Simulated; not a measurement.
Base run

Input (lattice in Å, positions in fractions of it)
```yaml
crystal:
  lattice:
    - [0, 2.4045, 2.4045]
    - [2.4045, 0, 2.4045]
    - [2.4045, 2.4045, 0]
  atoms:
    - { symbol: Tm, position: [-0.0041588688, 0.0041588688, 0.0041588688] }
    - { symbol: "N", position: [0.5, 0.5, 0.5] }
kpoints:
  mp_grid: { grid: [8, 8, 8] }
hamiltonian:
  xc: pbe
  pseudopotentials:
    kind: all_electron
    nuclear_model: point
    lapw: { basis_error: "0.25 meV" }
scf:
  occupations: { method: fermi_dirac, width: 0.1 }
  convergence: { dr2_threshold: "1e-9 eV" }
  max_iter: 300
output:
  forces: true
  stress: true
```

These are results of a development build, PBE, all-electron LAPW, point nucleus, not measurements.

It gives a pressure of 0.37 GPa and an rms force of 0.071 eV/Å.

Q: What changes with a first-order correction from the scalar-relativistic equation to Dirac's equation for the inner shells Tm 4p, Tm 4d and those below them?

A: The pressure rises by 0.04 GPa, the forces move by 0.0 meV/Å (rms).

The k-mesh is modest, so these values aren't fully converged in k. The open f shell is treated without spin here, so this is a model state and not the ground state.
